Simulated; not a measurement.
**Y2Te: from a trial structure to a relaxed crystal**

These are results of DFT PBE, scalar-relativistic, plane waves, PAW, not measurements. Cutoff 420 eV, Γ-centred k mesh, Gaussian smearing, no spin polarisation in the final step.

The start puts Y2Te on the CaC2 structure type (I4/mmm, No. 139), with Te in place of Ca, Y in place of C, at a guessed volume.

```xyz
3
Lattice="-2.4020 2.4020 3.9395 2.4020 -2.4020 3.9395 2.4020 2.4020 -3.9395" Properties=species:S:1:pos:R:3 pbc="T T T"
Y     0.0000    0.0000    4.6722
Y     0.0000    0.0000    3.2067
Te    0.0000    0.0000    0.0000
```

Cell and atoms relax at zero pressure; the relaxation can't lower the symmetry of the start. After a coarse first stage the cell is made exact in the group found at 0.06 Å.

Formation energies are uncorrected and refer to the elements' standard structures at the same level.

(1) What does it relax into?

(2) What are its volume, energy, density and gap?

## Answers

(1) It keeps I4/mmm (No. 139), but not the shape of the type it started on. The result has the MoSi2 (C11b) structure. Conventional cell: a = 3.877 Å, c = 11.572 Å. Around Y lie 4 Te at 3.28 Å, 5 Y at 3.51–3.60 Å, 4 Y at 3.88 Å and 1 Te at 3.99 Å; Te has 8 Y at 3.28 Å, 4 Te at 3.88 Å and 2 Y at 3.99 Å.

```cif
data_structure
_symmetry_space_group_name_H-M 'I4/mmm'
_symmetry_Int_Tables_number 139
_cell_length_a 3.8774
_cell_length_b 3.8774
_cell_length_c 11.5719
_cell_angle_alpha 90.000
_cell_angle_beta 90.000
_cell_angle_gamma 90.000
_cell_volume 173.98
loop_
_atom_site_label
_atom_site_type_symbol
_atom_site_symmetry_multiplicity
_atom_site_Wyckoff_symbol
_atom_site_fract_x
_atom_site_fract_y
_atom_site_fract_z
_atom_site_occupancy
Y1 Y 4 e 0.50000 0.50000 0.15553 1
Te1 Te 2 a 0.00000 0.00000 0.00000 1
```

(2) The volume per atom is 29.00 Å³, the density is 5.83 g/cm³ and the energy over the elements is -0.80 eV/atom. The gap on the 16×16×16 mesh is 0 eV (a metal).

The final run used a 16×16×16 mesh on its 3-atom cell and 0.10 eV smearing. The k mesh leaves about 4 meV/atom of noise in metals. Spin–orbit coupling is left out. A structure relaxed within its symmetry needn't be a true minimum. The steps took of the order of 2.6 core-minutes in all.